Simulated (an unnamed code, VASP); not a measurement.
Two plane-wave programs on MgZn3O4

Contents of INCAR:

```
PREC = Accurate
ENCUT = 600
EDIFF = 1E-6
ISMEAR = 0
SIGMA = 0.01
LREAL = False
LASPH = True
NELM = 60
ALGO = Normal
ISIF = 3
LWAVE = False
LCHARG = False
GGA = PE
IBRION = 2
NSW = 80
EDIFFG = -0.001
```

KPOINTS

```
regular mesh
0
Gamma
  6 6 6
```

Contents of POSCAR:

```
MgZn3O4
1.0
    4.6130043161      0.0000000000      0.0000000000
    0.0000000000      4.6130043161      0.0000000000
    0.0000000000      0.0000000000      4.6130043161
Mg Zn O
1 3 4
Direct
    0.5000000000      0.5000000000      0.5000000000
    0.5000000000      0.0000000000      0.0000000000
    0.0000000000      0.0000000000      0.5000000000
    0.0000000000      0.5000000000      0.0000000000
    0.2516813164      0.7483186836      0.2516813164
    0.2516813164      0.2516813164      0.7483186836
    0.7483186836      0.7483186836      0.7483186836
    0.7483186836      0.2516813164      0.2516813164
```

Input for the unnamed code:

```yaml
crystal:
  lattice:
    - [4.6130043161, 0.0, 0.0]
    - [0.0, 4.6130043161, 0.0]
    - [0.0, 0.0, 4.6130043161]
  atoms:
    - { symbol: Mg, position: [0.5, 0.5, 0.5] }
    - { symbol: Zn, position: [0.5, 0.0, 0.0] }
    - { symbol: Zn, position: [0.0, 0.0, 0.5] }
    - { symbol: Zn, position: [0.0, 0.5, 0.0] }
    - { symbol: O, position: [0.2516813164, 0.7483186836, 0.2516813164] }
    - { symbol: O, position: [0.2516813164, 0.2516813164, 0.7483186836] }
    - { symbol: O, position: [0.7483186836, 0.7483186836, 0.7483186836] }
    - { symbol: O, position: [0.7483186836, 0.2516813164, 0.2516813164] }
basis:
  ecutwfc: 420
kpoints:
  mp_grid: { grid: [6, 6, 6] }
hamiltonian:
  xc: pbe
scf:
  occupations: { method: fixed }
output:
  forces: true
  stress: true
  eigenvalues: true
relax:
  adjacent_minimum: "off"
  f_tol: 0.001
  max_steps: 60
  cell: { stress_tol: 0.01 }
```

Alike in both runs: task relaxation of cell and atoms; functional PBE; k mesh 6 × 6 × 6; no spin polarisation.

|  | VASP | unnamed code |
| --- | --- | --- |
| version | VASP 6.6.1 | unnamed code |
| potentials or method | VASP PAW PBE potentials, release 64 (Mg, Zn, O) | scalar-relativistic, plane waves, PAW |
| plane-wave cutoff (eV) | 600 | 420 |
| occupations | gaussian, width 0.01 eV | fixed |
| valence electrons in the cell | 62 | 70 |

VASP gave:

```
gap on the k mesh at the Fermi level, each at its own relaxed structure (eV) : 1.28
relaxed volume (Å³/atom)                                                     : 12.31
relaxed cell length with the largest relative difference (Å)                 : 4.618
```

Estimate the unnamed code's values.

gap on the k mesh at the Fermi level, each at its own relaxed structure (eV): 1.29; relaxed volume (Å³/atom): 12.27; relaxed cell length with the largest relative difference (Å): 4.614.

The two sets of potentials don't hold the same shells in valence.

Cost of the runs:

- unnamed code: 60 s of wall time on 1 thread of an Intel Xeon at 2.5 GHz (Skylake/Cascade Lake), started by `dft run input.yaml --threads 1 --pin off --max-ram 2560MiB --backend cpu --events-out ev --progress --plain --runs-dir out`.

Each run was timed once on a shared host, so it is rough. The unnamed code's time covers its whole relaxation, of 4 steps. The unnamed code was a development build.
